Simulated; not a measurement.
# PtRh: the effect of functional

The system is PtRh.

```
Rh Pt
1.0
     0.00000    2.58333    2.58333
     2.58333    0.00000    2.58333
     2.58333    2.58333    0.00000
Rh Pt
1 1
Direct
  0.50000 0.50000 0.50000
  0.00000 0.00000 0.00000
```

The cell was built by a generator and needn't be a form met in nature.

Alike in all runs:

| Property | Result |
| --- | --- |
| Program | unnamed code |
| Task | relaxation of cell and atoms |
| Potentials or basis | built-in PAW |
| Cutoff | 420 eV (not typed: the program's choice for these potentials) |
| k mesh | 9 × 9 × 9 |
| Occupations | fermi-dirac, width 0.05 eV |
| Spin | no spin polarisation |

Each run relaxes the cell or the atoms first.

```csv
functional,relaxed volume (Å³/atom),relaxed volume (Å³/atom)
RPBE,17.62,17.62
revPBE,17.51,17.51
BLYP,?,?
```

Task: What does the run with functional BLYP give?

Result: Relaxed volume 18.26 Å³/atom; relaxed volume 18.26 Å³/atom.

Caveats: the plane-wave basis is chosen anew once the cell has moved, so the energies of steps on either side of that aren't comparable; the PAW data sets come from PBE, with cores solved anew for the run's functional, which leaves a small shift of forces and pressure.

Runs at the PBE level aren't shown here.

Wall times with 2 atoms in the input: revPBE cell relaxation, 3.2 s; RPBE cell relaxation, 3.4 s; BLYP cell relaxation, 4.2 s. They ran on 2 threads of Intel Xeon Platinum 8488C (Sapphire Rapids). Each time covers all that its run computed. The hosts were shared with other jobs. The program was a development build.
